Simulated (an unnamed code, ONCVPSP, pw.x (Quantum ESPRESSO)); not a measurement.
## pw.x on bcc Pa: one setting changed

Potential: optimised norm-conserving Vanderbilt (ONCV), ONCVPSP 4.0.1, PBE; core [Xe] 4f14 5d10, reference 5f2 6s2 6p6 6d1 7s2; waves: 6s+7s: rc 2.80 bohr, ncon 4, nbas 9, qcut 5.7 1/bohr, 2 projectors; 6p: rc 3.15 bohr, ncon 4, nbas 7, qcut 4.9 1/bohr, 2 projectors, debl 3.5 Ha; 6d: rc 3.75 bohr, ncon 3, nbas 8, qcut 4.5 1/bohr, 2 projectors, debl 1.7 Ha; 5f: rc 1.75 bohr, ncon 4, nbas 9, qcut 7.9 1/bohr, 1 projector; local part: polynomial inside 1.70 bohr (lpopt 3, dvloc0 0 Ha); core correction: none.

The reference run (k-mesh 13³, cutoffs 170/680 Ry, Fermi–Dirac 0.01 Ry, mixing_beta 0.4, conv_thr 1e-9, no spin) gives 0.11 GPa at 25.207 Å³/atom, where all-electron LAPW gives -0.78 GPa. This run, with its own iteration cap, changes k-mesh shift to 1.

```
&control
  calculation='scf', prefix='x', pseudo_dir='./', outdir='./tmp', tstress=.true., disk_io='none'
/
&system
  ibrav=0, nat=1, ntyp=1, ecutwfc=170, ecutrho=680, nbnd=14,
  occupations='smearing', smearing='fd', degauss=0.01
/
&electrons
  conv_thr=1e-09, mixing_beta=0.4, electron_maxstep=50
/
ATOMIC_SPECIES
Pa 1.0 Pa.UPF
CELL_PARAMETERS angstrom
  -1.84708575 1.84708575 1.84708575
  1.84708575 -1.84708575 1.84708575
  1.84708575 1.84708575 -1.84708575
ATOMIC_POSITIONS crystal
Pa 0.0000 0.0000 0.0000
K_POINTS automatic
13 13 13 1 1 1
```

```bash
pw.x < Pa.scf.in > Pa.scf.out
```

Question: How does the run end?

Answer: It converges in 15 iterations; the free energy moves by +4.1 meV/atom and the pressure by +0.08 GPa.

```
Message from routine setup:
     using ibrav=0 with symmetry is DISCOURAGED, use correct ibrav instead
     lattice parameter (alat)  =       6.0457  a.u.
     unit-cell volume          =     170.1053 (a.u.)^3
     number of electrons       =        13.00
     number of Kohn-Sham states=           14
     kinetic-energy cutoff     =     170.0000  Ry
     charge density cutoff     =     680.0000  Ry
     scf convergence threshold =      1.0E-09
     Exchange-correlation= PBE
     number of k points=    84  Fermi-Dirac smearing, width (Ry)=  0.0100
     iteration #  1     ecut=   170.00 Ry     beta= 0.40
     total energy              =     -87.59523211 Ry
     estimated scf accuracy    <       0.45154143 Ry
     iteration #  2     ecut=   170.00 Ry     beta= 0.40
     total energy              =     -87.65672358 Ry
     estimated scf accuracy    <       0.00627885 Ry
     iteration #  3     ecut=   170.00 Ry     beta= 0.40
     total energy              =     -87.66038553 Ry
     estimated scf accuracy    <       0.00253964 Ry
     [... 9 iterations left out ...]
     iteration # 13     ecut=   170.00 Ry     beta= 0.40
     total energy              =     -87.66135119 Ry
     estimated scf accuracy    <       0.00000013 Ry
     iteration # 14     ecut=   170.00 Ry     beta= 0.40
     total energy              =     -87.66135124 Ry
     estimated scf accuracy    <       0.00000002 Ry
     iteration # 15     ecut=   170.00 Ry     beta= 0.40
     the Fermi energy is    19.7207 ev
!    total energy              =     -87.66135125 Ry
     estimated scf accuracy    <          9.1E-10 Ry
     smearing contrib. (-TS)   =      -0.01289746 Ry
     The total energy is F=E-TS. E is the sum of the following terms:
     one-electron contribution =       4.44601893 Ry
     hartree contribution      =       7.07449833 Ry
     xc contribution           =     -11.06799909 Ry
     ewald contribution        =     -88.10097196 Ry
     convergence has been achieved in  15 iterations
          total   stress  (Ry/bohr**3)                   (kbar)     P=        1.91
     Message from routine punch:
     Nothing written, as per user request (disk_io='none')
```

The run took about 1.9 min on one core of a shared host (Intel(R) Xeon(R) 6975P-C, 192 threads, 1512 GiB, load 61).

The version of Quantum ESPRESSO was 7.5.
